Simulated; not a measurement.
Level of theory: DFT PBE, scalar-relativistic, plane waves, PAW, and for the lanthanide a 4f-in-core norm-conserving potential. All cells share a 690 eV cutoff and Γ-centred k meshes spaced at most about 0.3 Å⁻¹ (about 0.25 or finer for metals, 2π included). Collinear spin in cells that started with moments and kept them past the coarse steps, no spin elsewhere.

These are static total energies at zero pressure.

Compare these two cells of HoNbTe3, each relaxed at this level.

A. (site moments Nb 0.6 μB)

```yaml
crystal:
  lattice:
    - [3.92158, 0.00000, 0.00000]
    - [0.00000, 3.92158, 0.00000]
    - [0.00000, 0.00000, 9.59096]
  atoms:
    - { symbol: Ho, position: [0.50000, 0.50000, 0.00000] }
    - { symbol: Nb, position: [0.00000, 0.00000, 0.50000] }
    - { symbol: Te, position: [0.50000, 0.50000, 0.33214] }
    - { symbol: Te, position: [0.50000, 0.50000, 0.66786] }
    - { symbol: Te, position: [0.00000, 0.00000, 0.00000] }
```

B. (site moments Nb 3.2; Te -0.2 (×3) μB)

```yaml
crystal:
  lattice:
    - [5.72624, 0.00000, 0.00000]
    - [0.00000, 5.72624, 0.00000]
    - [0.00000, 0.00000, 5.72624]
  atoms:
    - { symbol: Ho, position: [0.50000, 0.50000, 0.50000] }
    - { symbol: Nb, position: [0.00000, 0.00000, 0.00000] }
    - { symbol: Te, position: [0.50000, 0.50000, 0.00000] }
    - { symbol: Te, position: [0.00000, 0.50000, 0.50000] }
    - { symbol: Te, position: [0.50000, 0.00000, 0.50000] }
```

Question: Which is lower in energy, and by how much?

Answer: A is lower, by 0.81 eV/atom. A has space group P4/mmm (No. 123), 29.5 Å³/atom and no gap on its mesh; B has the cubic perovskite type, space group Pm-3m (No. 221), 37.6 Å³/atom and no gap. Counting Te atoms around Ho and Nb (those within 1.25 times the shortest such distance or 1.15 times the sum of covalent radii; a plus sign parts nearer from farther groups; the shortest distance is added where it is long for a bond), A has Ho 4+2, Nb 8 and B has Ho 6, Nb 12 from 4.0 Å. The denser one is the lower, and pressure would at first widen the difference. Both come from invented guesses. A third cell relaxed alike, in P6_3/mmc, lies 45 meV/atom below the lower of the two.

Spin–orbit coupling, which can matter for Te, is left out. Another magnetic order may lie lower. Cells relaxed within their symmetry can be saddle points.

The lanthanide is trivalent by construction, without f bands, f moments or other valences.

Timing: 3 of the runs behind this (PBE cell relaxation; inputs of 5 to 10 atoms) needed 6.3 to 13 min of wall time each, on one thread of Arm Neoverse V1. Launch command: `dft run input.yaml --threads 1 --pin off --max-ram 2560MiB --backend cpu --events-out ev --progress --plain --runs-dir out`. The hosts were shared with other jobs. The program was a development build.
